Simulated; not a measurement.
CuF2:

```xyz
6
Lattice="5.1879 0.0000 0.0000 0.0000 3.1803 0.0000 -0.0026 0.0000 3.6580" Properties=species:S:1:pos:R:3 pbc="T T T"
Cu    0.0000    0.0000    0.0000
Cu    2.5939    1.5901    0.0000
F     3.5680    0.0000    1.0568
F     0.9741    1.5901    1.0568
F     1.6173    0.0000    2.6012
F     4.2113    1.5901    2.6012
```

The cell comes from a database or a generator and needn't be the stable form of this composition.

The cell isn't the ideal one: another cell of the same crystal, with 6 atoms.

Base run:

* Program: an electronic-structure code
* Functional: PBEsol
* Potentials or basis: built-in PAW
* Cutoff: 420 eV (not typed: the program's choice for these potentials)
* k mesh: 4 × 6 × 5
* Occupations: gaussian, width 0.05 eV
* Spin: collinear spin, antiferromagnetic start
* Starting moments: [0.6, -0.6, 0.0, 0.0, 0.0, 0.0] μB
* Hubbard terms: Cu d U = 2 eV

Its results: band gap on the k mesh 0.59 eV; pressure 2.4 GPa; net moment 0.00 μB per cell; site moments Cu +0.71, -0.71; F +0.03, -0.03 μB; largest force 1.750 eV/Å.

Problem. The run is repeated on the same cell with these changes: functional from PBEsol to LDA; hubbard terms from Cu d U = 2 eV to Cu d U = 7 eV. What comes out?

Solution. Band gap on the k mesh 1.95 eV; pressure -4.7 GPa; net moment 0.00 μB per cell; site moments Cu +0.76, -0.76; F +0.02, -0.02 μB; largest force 1.905 eV/Å.

Several settings changed at once, so the effect can't be laid on one alone.

Caveats: the magnetic or orbital state may not be the lowest; odd divisions of the mesh miss points on the zone boundary, where band edges often lie, so the gap on the mesh can be too wide; the PAW data sets come from PBE, with cores solved anew for the run's functional, which leaves a small shift of forces and pressure; forces of over 1 eV/Å show positions far from the minimum, so gaps and moduli don't describe the material at rest.

A k mesh can miss the band edges.

Wall times with 6 atoms in the input: PBEsol+U single point, 6.5 s; LDA+U single point, 36 s. They ran on 2 threads of Arm Neoverse V2. Launch command: `dft run input.yaml --threads 2 --pin off --max-ram 5632MiB --backend cpu --events-out ev --progress --plain --runs-dir out`. The times give a sense of scale, and aren't a controlled comparison. The hosts were shared, and the program was a development build.
